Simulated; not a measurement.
Computed with DFT PBE, scalar-relativistic, plane waves, PAW. All cells share a 420 eV cutoff and Γ-centred k meshes spaced at most about 0.3 Å⁻¹ (about 0.25 or finer for metals, 2π included). Collinear spin in cells that started with moments and kept them past the coarse steps, no spin elsewhere.

These are static total energies at zero pressure. All come from trial cells, and lower structures may exist.

Problem. Order these relaxed structures of Nb₂SnTe₃ by energy, lowest first, with the energy over the lowest of them.
A.

```
CELL_PARAMETERS angstrom
4.45186 0.00000 0.00000
0.00000 4.45186 0.00000
0.00000 0.00000 7.57138
ATOMIC_POSITIONS crystal
Nb 0.50000 0.50000 0.76526
Nb 0.00000 0.00000 0.23219
Sn 0.00000 0.00000 0.62227
Te 0.50000 0.00000 0.99770
Te 0.00000 0.50000 0.99770
Te 0.50000 0.50000 0.38488
```

B.

```
CELL_PARAMETERS angstrom
7.67248 0.00000 0.00000
-3.83624 6.64456 0.00000
0.00000 0.00000 3.42146
ATOMIC_POSITIONS crystal
Nb 0.33333 0.66667 0.00000
Nb 0.66667 0.33333 0.00000
Sn 0.00000 0.00000 0.00000
Te 0.50000 0.00000 0.50000
Te 0.50000 0.50000 0.50000
Te 0.00000 0.50000 0.50000
```

C.

```
CELL_PARAMETERS angstrom
3.10071 1.79019 5.72095
-3.10071 1.79019 5.72095
0.00000 -3.58039 5.72095
ATOMIC_POSITIONS crystal
Nb 0.56362 0.56362 0.56362
Nb 0.43638 0.43638 0.43638
Sn 0.00000 0.00000 0.00000
Te 0.00000 0.50000 0.00000
Te 0.50000 0.00000 0.00000
Te 0.00000 0.00000 0.50000
```

D.

```
CELL_PARAMETERS angstrom
2.75234 -5.69795 0.00000
2.75234 5.69795 0.00000
0.00000 0.00000 4.98137
ATOMIC_POSITIONS crystal
Nb 0.00000 0.50000 0.50000
Nb 0.50000 0.00000 0.50000
Sn 0.50000 0.50000 0.00000
Te 0.17895 0.82105 0.00000
Te 0.82105 0.17895 0.00000
Te 0.00000 0.00000 0.50000
```

Solution. A (0 meV/atom), B (163 meV/atom), D (243 meV/atom), C (689 meV/atom). Forms: A P4mm; B P6/mmm; D Cmmm; C R-3m. Counting Te atoms around Nb and Sn (those within 1.25 times the shortest such distance or 1.15 times the sum of covalent radii, 1.27 where that leaves under three; a plus sign parts nearer from farther groups; the shortest distance is added where it exceeds 1.18 times the sum of covalent radii; a slash parts the counts of unlike sites): A has Nb 5/4+4, Sn 8 from 3.6 Å; B has Nb 6, Sn 12 from 4.2 Å; D has Nb 6, Sn 10 from 3.4 Å; C has Nb 6, Sn 6 from 3.4 Å. Even the lowest lies +0.13 eV/atom against the elements.

Spin–orbit coupling, which can matter for Te, is left out. A magnetic state wasn't ruled out in cells without spin, among them P6/mmm. Cells relaxed within their symmetry can be saddle points. Some types were kept out of the candidates beforehand, so the set may lack a known form.

Cost: 4 of the runs behind this (PBE cell relaxation; inputs of 6 atoms) took 2 to 21 min of wall time each, on one thread of Arm Neoverse V1. Launch command: `dft run input.yaml --threads 1 --pin off --max-ram 2560MiB --backend cpu --events-out ev --progress --plain --runs-dir out`. The hosts were shared, and the program was a development build.
